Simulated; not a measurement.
Method: DFT PBE, scalar-relativistic, plane waves, PAW. All cells share a 420 eV cutoff and Γ-centred k meshes spaced about 0.3 Å⁻¹ or finer (0.25 for metals, 2π included). No spin polarisation in the final relaxations.

All energies are static (0 K, no zero-point motion). All come from trial cells, and lower structures may exist.

Question: Order these relaxed structures of Nb3WC4 by energy, lowest first, with the energy over the lowest of them.
1.

```cif
data_structure
_symmetry_space_group_name_H-M 'P4/mmm'
_symmetry_Int_Tables_number 123
_cell_length_a 3.1539
_cell_length_b 3.1539
_cell_length_c 8.8949
_cell_angle_alpha 90.000
_cell_angle_beta 90.000
_cell_angle_gamma 90.000
_cell_volume 88.48
loop_
_atom_site_label
_atom_site_type_symbol
_atom_site_symmetry_multiplicity
_atom_site_Wyckoff_symbol
_atom_site_fract_x
_atom_site_fract_y
_atom_site_fract_z
_atom_site_occupancy
Nb1 Nb 1 b 0.00000 0.00000 0.50000 1
Nb2 Nb 2 h 0.50000 0.50000 0.75126 1
W1 W 1 a 0.00000 0.00000 0.00000 1
C1 C 2 g 0.00000 0.00000 0.75290 1
C2 C 1 d 0.50000 0.50000 0.50000 1
C3 C 1 c 0.50000 0.50000 0.00000 1
```

2.

```cif
data_structure
_symmetry_space_group_name_H-M 'Cmmm'
_symmetry_Int_Tables_number 65
_cell_length_a 6.3044
_cell_length_b 8.9107
_cell_length_c 3.1476
_cell_angle_alpha 90.000
_cell_angle_beta 90.000
_cell_angle_gamma 90.000
_cell_volume 176.82
loop_
_atom_site_label
_atom_site_type_symbol
_atom_site_symmetry_multiplicity
_atom_site_Wyckoff_symbol
_atom_site_fract_x
_atom_site_fract_y
_atom_site_fract_z
_atom_site_occupancy
Nb1 Nb 4 f 0.25000 0.25000 0.50000 1
Nb2 Nb 2 a 0.00000 0.00000 0.00000 1
W1 W 2 b 0.50000 0.00000 0.00000 1
C1 C 4 i 0.50000 0.24762 0.00000 1
C2 C 4 h 0.74465 0.00000 0.50000 1
```

3.

```cif
data_structure
_symmetry_space_group_name_H-M 'P6_3/mmc'
_symmetry_Int_Tables_number 194
_cell_length_a 3.1189
_cell_length_b 3.1189
_cell_length_c 20.9693
_cell_angle_alpha 90.000
_cell_angle_beta 90.000
_cell_angle_gamma 120.000
_cell_volume 176.65
loop_
_atom_site_label
_atom_site_type_symbol
_atom_site_symmetry_multiplicity
_atom_site_Wyckoff_symbol
_atom_site_fract_x
_atom_site_fract_y
_atom_site_fract_z
_atom_site_occupancy
Nb1 Nb 2 a 0.00000 0.00000 0.50000 1
Nb2 Nb 4 f 0.33333 0.66667 0.37659 1
W1 W 2 d 0.66667 0.33333 0.25000 1
C1 C 4 f 0.33333 0.66667 0.56335 1
C2 C 4 e 0.00000 0.00000 0.31072 1
```

Answer: 3 (0 meV/atom), 2 (15 meV/atom), 1 (29 meV/atom). Forms: 3 P6_3/mmc; 2 Nb and W ordered on rock salt sites, Cmmm; 1 Nb and W ordered on rock salt sites, P4/mmm. Counting C atoms around Nb and W (those within 1.25 times the shortest such distance or 1.15 times the sum of covalent radii): cell 3 has Nb 6, W 6; cell 2 has Nb 6, W 6; cell 1 has Nb 6, W 6.

For metals, differences of a few meV/atom aren't resolved. Spin–orbit coupling, which can matter for W, is left out. With atoms moved at random, Cmmm came back. Without a clear test, and held by symmetry: P6_3/mmc and P4/mmm. Some types were kept out of the candidates beforehand, so the set may lack a known form.

Timing: 6 of the runs behind this (PBE cell relaxation; inputs of 8 to 16 atoms) took 16 s to 2.2 min of wall time each (median 50 s), on one thread of Arm Neoverse V2. Launch command: `dft run input.yaml --threads 1 --pin off --max-ram 2560MiB --backend cpu --events-out ev --progress --plain --runs-dir out`. The hosts were shared, and the program was a development build.
